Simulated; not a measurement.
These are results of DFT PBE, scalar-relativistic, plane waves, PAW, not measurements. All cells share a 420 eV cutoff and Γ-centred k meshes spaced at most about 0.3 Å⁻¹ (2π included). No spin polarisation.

Temperature and zero-point effects are left out.

Problem. Which of these relaxed structures of HfHCl₃ is the lowest in energy?
1.

```
Hf H Cl
1.0
    -1.98371    2.52208    7.57618
     1.98371   -2.52208    7.57618
     1.98371    2.52208   -7.57618
Hf H Cl
1 1 3
Direct
  0.00000 0.00000 0.00000
  0.00000 0.50000 0.50000
  0.84521 0.84521 0.00000
  0.15479 0.15479 0.00000
  0.50000 0.00000 0.50000
```

2.

```
Hf H Cl
1.0
     5.92293    0.00000    0.00000
     2.46322    6.79041    0.00000
     1.03751   -0.04913    7.93495
Hf H Cl
2 2 6
Direct
  0.23160 0.01743 0.86513
  0.76840 0.98257 0.13487
  0.98479 0.89152 0.91851
  0.01521 0.10848 0.08149
  0.39894 0.78079 0.65284
  0.99985 0.28234 0.71915
  0.48321 0.21719 0.93243
  0.00015 0.71766 0.28085
  0.60106 0.21921 0.34717
  0.51679 0.78281 0.06757
```

Solution. 2. The other, cell 1, lies 116 meV/atom higher. Forms: cell 2 P-1; cell 1 Immm. Counting Cl or H atoms around Hf (for each partner element, those within 1.25 times its shortest distance or 1.15 times the sum of covalent radii, where it is the nearest in units of that sum or under 1.3): cell 2 has Hf 6; cell 1 has Hf 6. Both come from invented guesses.

No dispersion correction is applied, so the spacing and binding between layers, chains or molecules are poorly described (P-1, Immm), and this can change margins and order among such cells. Spin–orbit coupling, which can matter for Hf, is left out. With hydrogen, zero-point motion can shift such differences by 10 meV/atom or more. Cells relaxed within their symmetry can be saddle points. Some candidate types were left out of the draw beforehand, so a known form may be missing.
